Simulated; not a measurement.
# Relaxing KSb3

These are results of DFT PBE, scalar-relativistic, plane waves, PAW, not measurements. Cutoff 420 eV, Γ-centred k mesh, Gaussian smearing, no spin polarisation in the final step.

KSb3 was placed on the A15 structure type (Pm-3n, No. 223), with K in place of Si, Sb in place of Cr, at a guessed volume.

```
K Sb
1.0
     6.29316    0.00000    0.00000
     0.00000    6.29316    0.00000
     0.00000    0.00000    6.29316
K Sb
2 6
Direct
  0.00000 0.00000 0.00000
  0.50000 0.50000 0.50000
  0.00000 0.50000 0.25000
  0.00000 0.50000 0.75000
  0.25000 0.00000 0.50000
  0.75000 0.00000 0.50000
  0.50000 0.75000 0.00000
  0.50000 0.25000 0.00000
```

Cell and atoms relax at zero pressure; the relaxation can't lower the symmetry of the start.

The zero of energy is the elements' standard structures at the same level; no fitted shifts are applied.

Which crystal results?

It keeps Pm-3n (No. 223). The result has the A15 structure. Conventional cell: a = 6.230 Å. Around K lie 12 Sb at 3.48 Å; Sb has 2 Sb at 3.12 Å, 4 K at 3.48 Å and 8 Sb at 3.82 Å.

```xyz
8
Lattice="6.2303 0.0000 0.0000 0.0000 6.2303 0.0000 0.0000 0.0000 6.2303" Properties=species:S:1:pos:R:3 pbc="T T T"
K     0.0000    0.0000    0.0000
K     3.1151    3.1151    3.1151
Sb    0.0000    3.1151    1.5576
Sb    0.0000    3.1151    4.6727
Sb    1.5576    0.0000    3.1151
Sb    4.6727    0.0000    3.1151
Sb    3.1151    4.6727    0.0000
Sb    3.1151    1.5576    0.0000
```

What are its volume, energy, density and gap?

The volume per atom is 30.23 Å³. The density is 5.55 g/cm³, the energy over the elements is 0.17 eV/atom and the gap on the 6×6×6 mesh is 0 eV (a metal).

The final run used a 6×6×6 mesh on its 8-atom cell and 0.10 eV smearing. The k mesh leaves about 4 meV/atom of noise in metals. Spin–orbit coupling is left out. A structure relaxed within its symmetry needn't be a true minimum.

Cost: 2 runs of about 2.6 core-minutes in all, on Intel Xeon Platinum 8259CL (Skylake/Cascade Lake) (shared hosts).